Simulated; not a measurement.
Computed with DFT PBE, scalar-relativistic, plane waves, PAW. All cells share a 420 eV cutoff and Γ-centred k meshes spaced at most about 0.3 Å⁻¹ (about 0.25 or finer for metals, 2π included). No spin polarisation.

Each guess is relaxed in cell and atoms at zero pressure, on a coarse mesh first where it starts far from rest and then on a converged one. The steps can't lower the symmetry of the start, but it can rise. Energies are static (0 K, no zero-point motion).

Two unrelaxed guesses for ZrO₅:

A.

```
CELL_PARAMETERS angstrom
4.14729 0.00000 0.00000
-2.07365 3.59166 0.00000
0.00000 0.00000 4.12309
ATOMIC_POSITIONS crystal
Zr 0.00000 0.00000 0.50000
O 0.67000 0.00000 0.00000
O 0.33000 0.33000 0.00000
O 0.00000 0.67000 0.00000
O 0.66667 0.33333 0.50000
O 0.33333 0.66667 0.50000
```

B.

```
CELL_PARAMETERS angstrom
3.16947 0.00000 0.00000
-1.58473 2.74484 0.00000
0.00000 0.00000 7.62472
ATOMIC_POSITIONS crystal
Zr 0.00000 0.00000 0.00000
O 0.33333 0.66667 0.16376
O 0.33333 0.66667 0.83624
O 0.66667 0.33333 0.83624
O 0.66667 0.33333 0.16376
O 0.00000 0.00000 0.50000
```

Question: Do they relax into the same structure? If not, which is lower?

Answer: No. B ends lower, by 0.45 eV/atom. A: P-62m at 10.2 Å³/atom → P-62m at 10.5 Å³/atom; B: P6/mmm at 11.1 Å³/atom → P6/mmm at 10.4 Å³/atom. Counting O atoms around Zr (those within 1.25 times the shortest such distance or 1.15 times the sum of covalent radii, 1.27 where that leaves under three; a plus sign parts nearer from farther groups), the end of A has Zr 6+6 and the end of B has Zr 2+12. The end of A holds O–O units of three or more atoms (shortest 1.58 Å); the end of B holds O–O pairs (shortest 1.38 Å, as in superoxide). End of A. Conventional cell: a = 3.831 Å, c = 4.948 Å. Zr has 6 O at 2.21 Å and 6 O at 2.64 Å; O on a site of symmetry m2m is surrounded by 2 O at 1.58 Å, 4 O at 2.59 Å and 2 Zr at 2.64 Å; O on a site of symmetry -6 has 3 Zr at 2.21 Å and 3 O at 2.21 Å. End of B. Conventional cell: a = 4.202 Å, c = 4.071 Å. Zr has 2 O at 2.04 Å and 12 O at 2.52 Å; around O on a site of symmetry 3m lie 1 O at 1.38 Å, 3 O at 2.43 Å and 3 Zr at 2.52 Å; O on a site of symmetry 6/mmm is surrounded by 2 Zr at 2.04 Å.

Ends held by symmetry can be saddle points.
